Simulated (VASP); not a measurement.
# BeS in VASP: how settings move the LDA single point

Aim: see what changed inputs do to the LDA single point of zincblende BeS, strained and with displaced atoms.

Program: VASP 6.6.1. PAW datasets, plane waves. (Simulation; spin polarisation is off.)

## (1) The structure to begin with

Space group P1 (No. 1), triclinic; a = 3.351 Å, b = 3.386 Å, c = 3.419 Å, α = 119.0°, β = 118.0°, γ = 90.7° in the conventional setting, 14.23 Å³ an atom. Around Be lie 4 S at 1.97–2.20 Å; around S lie 4 Be at 1.97–2.20 Å.

Coordinates:

```
CELL_PARAMETERS angstrom
-0.00830 2.40960 2.37930
2.48800 0.02560 2.34540
2.52220 2.41000 -0.00870
ATOMIC_POSITIONS crystal
Be 0.95810 0.97450 0.03260
S 0.22150 0.26460 0.25050
```

## (2) Reference

INCAR

```
ENCUT = 520.000000
SIGMA = 0.020000
EDIFF = 1.00e-07
GGA = CA
PREC = Accurate
IBRION = -1
ISIF = 2
ISMEAR = -1
NBANDS = 11
NELM = 120
NSW = 0
LASPH = .TRUE.
LCHARG = .TRUE.
LELF = .TRUE.
LWAVE = .FALSE.
LREAL = .FALSE.
```

KPOINTS

```
KPOINTS created by Atomic Simulation Environment
0
Gamma
8 8 8
0 0 0
```

POSCAR

```
Be S
 1.0000000000000000
    -0.0083000000000000    2.4096000000000002    2.3793000000000002
     2.4880000000000000    0.0256000000000000    2.3454000000000002
     2.5222000000000002    2.4100000000000001   -0.0087000000000000
 Be  S
   1   1
Cartesian
  2.4988274900000000  2.4121509600000000  4.5649160100000001
  1.2882974500000000  1.1442051600000001  1.1454284400000001
```

Potentials: the recommended LDA PAW datasets, 8 valence electrons.

On the command line:

```console
$ mpirun -np 1 vasp_std
```

The closing lines of the self-consistent loop in OSZICAR:

```text
DAV:  10    -0.110204484424E+02    0.26983E-05   -0.24754E-05  6889   0.274E-02    0.172E-02
DAV:  11    -0.110204506096E+02   -0.21672E-05   -0.27758E-06  6642   0.112E-02    0.106E-02
DAV:  12    -0.110204505887E+02    0.20885E-07   -0.86207E-08  4965   0.207E-03
   1 F= -.11020451E+02 E0= -.11020451E+02  d E =-.185190E-12
```

Run time: 29 s. Hardware: 1 MPI rank of Intel Xeon 6975P-C, shared host; peak memory 0.19 GiB.

Values of the reference: energy (σ→0) -11.0205 eV, pressure -1.62 GPa, gap on the mesh 2.40 eV.

## (3) Variant 1

INCAR

```
ENCUT = 520.000000
SIGMA = 0.020000
EDIFF = 1.00e-07
GGA = CA
PREC = Accurate
IBRION = -1
ISIF = 2
ISMEAR = -1
NBANDS = 11
NSW = 0
LASPH = .TRUE.
LCHARG = .FALSE.
LWAVE = .FALSE.
LREAL = .FALSE.
NELMIN = 4
NELM = 92
```

KPOINTS

```
KPOINTS created by Atomic Simulation Environment
0
Monkhorst-Pack
8 8 8
0 0 0
```

POSCAR is that of step 2.

On the command line:

```console
$ mpirun -np 1 vasp_std
```

Standard output, without the iteration lines:

```text
POSCAR found type information on POSCAR BeS
 POSCAR found :  2 types and       2 ions
 LDA part: xc-table for (Slater(with rela. corr.)+CA(PZ))
 , standard interpolation
 POSCAR, INCAR and KPOINTS ok, starting setup
 FFT: planning ... GRIDC
 FFT: planning ... GRID_SOFT
 FFT: planning ... GRID
 WAVECAR not read
 entering main loop
```

OSZICAR:

```text
N       E                     dE             d eps       ncg     rms          rms(c)
DAV:   1     0.175348678857E+02    0.17535E+02   -0.37426E+03  5640   0.619E+02
DAV:   2    -0.102145084862E+02   -0.27749E+02   -0.26639E+02  7356   0.108E+02
DAV:   3    -0.112722468182E+02   -0.10577E+01   -0.10560E+01  7153   0.217E+01
DAV:   4    -0.112783331810E+02   -0.60864E-02   -0.60856E-02  6693   0.188E+00
DAV:   5    -0.112783823477E+02   -0.49167E-04   -0.49166E-04  7135   0.167E-01    0.582E+00
DAV:   6    -0.110899938118E+02    0.18839E+00   -0.15315E-01  6393   0.181E+00    0.384E+00
DAV:   7    -0.110211761730E+02    0.68818E-01   -0.15198E-01  6685   0.189E+00    0.921E-01
DAV:   8    -0.110207495984E+02    0.42657E-03   -0.82089E-03  6722   0.516E-01    0.221E-01
DAV:   9    -0.110207066353E+02    0.42963E-04   -0.36813E-04  6626   0.126E-01    0.618E-02
DAV:  10    -0.110207039562E+02    0.26791E-05   -0.24904E-05  6713   0.274E-02    0.171E-02
DAV:  11    -0.110207061215E+02   -0.21653E-05   -0.27857E-06  6552   0.112E-02    0.107E-02
DAV:  12    -0.110207061011E+02    0.20364E-07   -0.85414E-08  4923   0.207E-03
   1 F= -.11020706E+02 E0= -.11020706E+02  d E =-.450855E-12
```

OUTCAR, selected sections:

```text
k-points           NKPTS =    256   k-points in BZ     NKDIM =    256   number of bands    NBANDS=     11

   NELECT =       8.0000    total number of electrons

   dimension x,y,z NGX =    28 NGY =   28 NGZ =   28
   dimension x,y,z NGXF=    56 NGYF=   56 NGZF=   56

  energy-cutoff  :      520.00
  volume of cell :       28.47
      direct lattice vectors                 reciprocal lattice vectors
    -0.008300000  2.409600000  2.379300000    -0.198574523  0.208571574  0.208371272
     2.488000000  0.025600000  2.345400000     0.202173186 -0.210812303  0.214202229
     2.522200000  2.410000000 -0.008700000     0.196393999  0.208640137 -0.210612031

 k-points in reciprocal lattice and weights: KPOINTS created by Atomic Simulation Env
   0.06250000  0.06250000  0.06250000       0.004
   0.18750000  0.06250000  0.06250000       0.004
   0.31250000  0.06250000  0.06250000       0.004
   0.43750000  0.06250000  0.06250000       0.004
  -0.43750000  0.06250000  0.06250000       0.004
  -0.31250000  0.06250000  0.06250000       0.004
  -0.18750000  0.06250000  0.06250000       0.004
  -0.06250000  0.06250000  0.06250000       0.004
[... 248 more k-points ...]

 E-fermi :   4.7405

 k-point     1 :       0.0625    0.0625    0.0625
  band No.  band energies     occupation
      1      -9.5827      2.00000
      2       3.3709      2.00000
      3       3.9167      2.00000
      4       4.2838      2.00000
      5       9.4025      0.00000
      6       9.4766      0.00000
      7       9.8808      0.00000
      8      10.4761      0.00000
      9      16.0076      0.00000
     10      17.1682      0.00000
     11      18.5417      0.00000

 k-point     2 :       0.1875    0.0625    0.0625
  band No.  band energies     occupation
      1      -9.3446      2.00000
      2       2.2341      2.00000
      3       3.3001      2.00000
      4       4.1288      2.00000
      5       9.4064      0.00000
      6       9.7468      0.00000
      7      10.8530      0.00000
      8      11.4574      0.00000
      9      15.7922      0.00000
     10      16.2135      0.00000
     11      18.6691      0.00000

 k-point     3 :       0.3125    0.0625    0.0625
  band No.  band energies     occupation
      1      -8.8224      2.00000
      2       0.2305      2.00000
      3       2.8646      2.00000
      4       3.7680      2.00000
      5       9.4370      0.00000
      6      10.1253      0.00000
      7      11.5237      0.00000
      8      13.1729      0.00000
      9      15.3945      0.00000
     10      16.8750      0.00000
     11      18.2626      0.00000

 k-point     4 :       0.4375    0.0625    0.0625
  band No.  band energies     occupation
      1      -8.2315      2.00000
      2      -1.3367      2.00000
      3       2.6015      2.00000
      4       3.4407      2.00000
      5       9.4247      0.00000
      6      10.0092      0.00000
      7      11.7481      0.00000
      8      14.5746      0.00000
      9      16.5866      0.00000
     10      17.8691      0.00000
     11      19.2379      0.00000

[... the tables of k-points 5 to 256 left out ...]

  Total       -0.8624125     -0.0311465      0.0280131     -0.7887678     -0.4474778      0.5818850
  in kB      -48.5398119     -1.7530415      1.5766804    -44.3948094    -25.1857271     32.7506711
  external PRESSURE =     -16.2387243 kB  Pullay stress =       0.0000000 kB

 POSITION                                       TOTAL-FORCE (eV/Angst)
 -----------------------------------------------------------------------------------
      2.49883      2.41215      4.56492         0.456763     -0.572547      1.131150
      1.28830      1.14421      1.14543        -0.456763      0.572547     -1.131150
 -----------------------------------------------------------------------------------
    total drift:                                0.000041      0.000010      0.000004

  FREE ENERGIE OF THE ION-ELECTRON SYSTEM (eV)
  ---------------------------------------------------
  free  energy   TOTEN  =       -11.0207061011 eV

  energy  without entropy=      -11.0207061011  energy(sigma->0) =      -11.02070610
```

It took 29 s on 1 MPI rank of Intel Xeon 6975P-C, shared host; peak memory 0.19 GiB.

Changed: NELMIN = 4, NELM = 92, shifted mesh. The run ends normally. Against the reference the energy moves by -0.1 meV/atom; the gap on the mesh goes from 2.40 to 2.67 eV.

## (4) Variant 2

Changes to INCAR since step 2:

```diff
@@ -12,5 +12,4 @@
 LASPH = .TRUE.
-LCHARG = .TRUE.
-LELF = .TRUE.
+LCHARG = .FALSE.
 LWAVE = .FALSE.
-LREAL = .FALSE.
+LREAL = Auto
```

KPOINTS

```
KPOINTS created by Atomic Simulation Environment
0
Monkhorst-Pack
8 8 8
0 0 0
```

POSCAR is that of step 2.

On the command line:

```console
$ mpirun -np 1 vasp_std
```

Standard output, without the iteration lines:

```text
POSCAR found type information on POSCAR BeS
 POSCAR found :  2 types and       2 ions
 -----------------------------------------------------------------------------
|                                                                             |
|                                                                             |
|     You have a (more or less) 'small supercell' and for smaller cells       |
|     it is recommended to use the reciprocal-space projection scheme!        |
|     The real-space optimization is not efficient for small cells and it     |
|     is also less accurate ...                                               |
|     Therefore, set LREAL=.FALSE. in the INCAR file.                         |
|                                                                             |
 -----------------------------------------------------------------------------

 LDA part: xc-table for (Slater(with rela. corr.)+CA(PZ))
 , standard interpolation
 POSCAR, INCAR and KPOINTS ok, starting setup
 FFT: planning ... GRIDC
 FFT: planning ... GRID_SOFT
 FFT: planning ... GRID
 WAVECAR not read
 entering main loop
```

OSZICAR:

```text
N       E                     dE             d eps       ncg     rms          rms(c)
DAV:   1     0.175341765095E+02    0.17534E+02   -0.37426E+03  5640   0.619E+02
DAV:   2    -0.102150873564E+02   -0.27749E+02   -0.26639E+02  7356   0.108E+02
DAV:   3    -0.112728229039E+02   -0.10577E+01   -0.10560E+01  7153   0.217E+01
DAV:   4    -0.112789091967E+02   -0.60863E-02   -0.60856E-02  6693   0.188E+00
DAV:   5    -0.112789583629E+02   -0.49166E-04   -0.49166E-04  7135   0.167E-01    0.582E+00
DAV:   6    -0.110905821726E+02    0.18838E+00   -0.15312E-01  6393   0.181E+00    0.384E+00
DAV:   7    -0.110217661405E+02    0.68816E-01   -0.15198E-01  6685   0.189E+00    0.920E-01
DAV:   8    -0.110213398443E+02    0.42630E-03   -0.82077E-03  6722   0.516E-01    0.221E-01
DAV:   9    -0.110212969245E+02    0.42920E-04   -0.36804E-04  6626   0.126E-01    0.618E-02
DAV:  10    -0.110212942451E+02    0.26795E-05   -0.24898E-05  6713   0.274E-02    0.171E-02
DAV:  11    -0.110212964103E+02   -0.21653E-05   -0.27852E-06  6552   0.112E-02    0.107E-02
DAV:  12    -0.110212963900E+02    0.20373E-07   -0.85413E-08  4923   0.207E-03
   1 F= -.11021296E+02 E0= -.11021296E+02  d E =-.453245E-12
```

From OUTCAR:

```text
k-points           NKPTS =    256   k-points in BZ     NKDIM =    256   number of bands    NBANDS=     11

   NELECT =       8.0000    total number of electrons

   dimension x,y,z NGX =    28 NGY =   28 NGZ =   28
   dimension x,y,z NGXF=    56 NGYF=   56 NGZF=   56

  energy-cutoff  :      520.00
  volume of cell :       28.47
      direct lattice vectors                 reciprocal lattice vectors
    -0.008300000  2.409600000  2.379300000    -0.198574523  0.208571574  0.208371272
     2.488000000  0.025600000  2.345400000     0.202173186 -0.210812303  0.214202229
     2.522200000  2.410000000 -0.008700000     0.196393999  0.208640137 -0.210612031

 k-points in reciprocal lattice and weights: KPOINTS created by Atomic Simulation Env
   0.06250000  0.06250000  0.06250000       0.004
   0.18750000  0.06250000  0.06250000       0.004
   0.31250000  0.06250000  0.06250000       0.004
   0.43750000  0.06250000  0.06250000       0.004
  -0.43750000  0.06250000  0.06250000       0.004
  -0.31250000  0.06250000  0.06250000       0.004
  -0.18750000  0.06250000  0.06250000       0.004
  -0.06250000  0.06250000  0.06250000       0.004
[... 248 more k-points ...]

 E-fermi :   4.7404

 k-point     1 :       0.0625    0.0625    0.0625
  band No.  band energies     occupation
      1      -9.5831      2.00000
      2       3.3708      2.00000
      3       3.9167      2.00000
      4       4.2838      2.00000
      5       9.4025      0.00000
      6       9.4766      0.00000
      7       9.8809      0.00000
      8      10.4762      0.00000
      9      16.0076      0.00000
     10      17.1682      0.00000
     11      18.5417      0.00000

 k-point     2 :       0.1875    0.0625    0.0625
  band No.  band energies     occupation
      1      -9.3449      2.00000
      2       2.2341      2.00000
      3       3.3001      2.00000
      4       4.1287      2.00000
      5       9.4064      0.00000
      6       9.7468      0.00000
      7      10.8531      0.00000
      8      11.4575      0.00000
      9      15.7922      0.00000
     10      16.2135      0.00000
     11      18.6692      0.00000

 k-point     3 :       0.3125    0.0625    0.0625
  band No.  band energies     occupation
      1      -8.8227      2.00000
      2       0.2305      2.00000
      3       2.8645      2.00000
      4       3.7680      2.00000
      5       9.4370      0.00000
      6      10.1253      0.00000
      7      11.5237      0.00000
      8      13.1730      0.00000
      9      15.3945      0.00000
     10      16.8751      0.00000
     11      18.2626      0.00000

 k-point     4 :       0.4375    0.0625    0.0625
  band No.  band energies     occupation
      1      -8.2317      2.00000
      2      -1.3368      2.00000
      3       2.6015      2.00000
      4       3.4407      2.00000
      5       9.4248      0.00000
      6      10.0092      0.00000
      7      11.7481      0.00000
      8      14.5747      0.00000
      9      16.5866      0.00000
     10      17.8691      0.00000
     11      19.2379      0.00000

[... the tables of k-points 5 to 256 left out ...]

  Total       -0.8620044     -0.0318919      0.0275730     -0.7886657     -0.4474958      0.5811235
  in kB      -48.5168402     -1.7949972      1.5519103    -44.3890636    -25.1867445     32.7078109
  external PRESSURE =     -16.2533090 kB  Pullay stress =       0.0000000 kB

 POSITION                                       TOTAL-FORCE (eV/Angst)
 -----------------------------------------------------------------------------------
      2.49883      2.41215      4.56492         0.456673     -0.572575      1.131997
      1.28830      1.14421      1.14543        -0.456673      0.572575     -1.131997
 -----------------------------------------------------------------------------------
    total drift:                                0.000917     -0.000039     -0.001057

  FREE ENERGIE OF THE ION-ELECTRON SYSTEM (eV)
  ---------------------------------------------------
  free  energy   TOTEN  =       -11.0212963900 eV

  energy  without entropy=      -11.0212963900  energy(sigma->0) =      -11.02129639
```

It took 53 s on 1 MPI rank of Intel Xeon 6975P-C, shared host; peak memory 0.17 GiB.

Changed: LREAL = Auto, shifted mesh. The run ends normally. Against the reference the energy moves by -0.4 meV/atom; the gap on the mesh goes from 2.40 to 2.67 eV.

## (5) Comparison

| run | changed | ending | energy change (meV/atom) | pressure (GPa) | gap on the mesh (eV; negative: overlap) | electronic steps | time | usable |
| --- | --- | --- | --- | --- | --- | --- | --- | --- |
| ref. | – | converged | 0 | -1.6 | 2.40 | 12 | 29 s | yes |
| 1 | NELMIN = 4, NELM = 92, shifted mesh | converged | -0.1 | -1.6 | 2.67 | 12 | 29 s | yes |
| 2 | LREAL = Auto, shifted mesh | converged | -0.4 | -1.6 | 2.67 | 12 | 53 s | yes |

What this shows: Of 2 altered inputs, 2 gave usable results. Among the usable ones with comparable energies, «LREAL = Auto, shifted mesh» moves the energy most, by -0.4 meV/atom.
